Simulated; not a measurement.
Theory: DFT PBE, scalar-relativistic, plane waves, PAW. Plane waves to 420 eV, a 6×6×6 mesh through Γ for the 12-atom cell and 0.10 eV Gaussian smearing; no spin polarisation.

Formation energies are uncorrected and count from the elements' standard states at the same level.

Question: Give a relaxed trial structure of a monoclinic metal that holds Zr and 2 more elements, with a formation energy near −0.88 eV/atom and a density near 6.3 g/cm³, in a cell of 12 atoms. Its symmetry should be P2/m (No. 10).

Answer: HfZr₃Te₈, space group P2/m (No. 10). Zr on a site of symmetry 2 has 6 Te at 2.91–2.92 Å; around Zr on a site of symmetry 2/m lie 6 Te at 2.92 Å; Hf has 6 Te at 2.90 Å; Te on a site of symmetry m has 3 Zr at 2.91–2.92 Å; 2 more sites not described.

```
Zr Hf Te
1.0
     6.88903    0.00000    0.00000
     0.00000    7.94350    0.00000
    -0.00184    0.00000    7.07776
Zr Hf Te
3 1 8
Direct
  0.00000 0.25041 0.00000
  0.00000 0.74958 0.00000
  0.50000 0.50000 0.00000
  0.50000 0.00000 0.00000
  0.16681 0.50000 0.25433
  0.66597 0.24849 0.25297
  0.16922 0.00000 0.25276
  0.66597 0.75151 0.25297
  0.33403 0.24849 0.74703
  0.83078 0.00000 0.74724
  0.33403 0.75151 0.74703
  0.83319 0.50000 0.74567
```

- Volume per atom: 32.3 Å³
- Density: 6.3 g/cm³
- Formation energy: −0.88 eV/atom
- Gap on the 6×6×6 mesh of the 12-atom cell: 0 eV (a metal)

It was reached by relaxing an invented guess, and it needn't be the stable form of this composition. The answer needn't be unique; the calculation gave this one.

Weakly bound directions are ill-defined at this level, which has no dispersion term. These runs have no spin–orbit coupling, which can matter for Hf and Te. The reference form of Te is held partly by dispersion forces, which this level lacks. A later test with randomly moved atoms came back to the same energy, though modes that don't fit the test's cell weren't probed.

Wall-clock times with 12 atoms in the input, where recorded: PBE single point (2 runs), 10 to 43 s each; PBE cell relaxation, 91 s. They ran on 4 threads of Intel Xeon Platinum 8375C (Ice Lake). Launch command: `dft run input.yaml --threads 4 --pin off --max-ram 8192MiB --backend cpu --events-out ev --progress --plain --runs-dir out`. The times give a sense of scale, and aren't a controlled comparison. The hosts were shared with other jobs. The program was a development build.
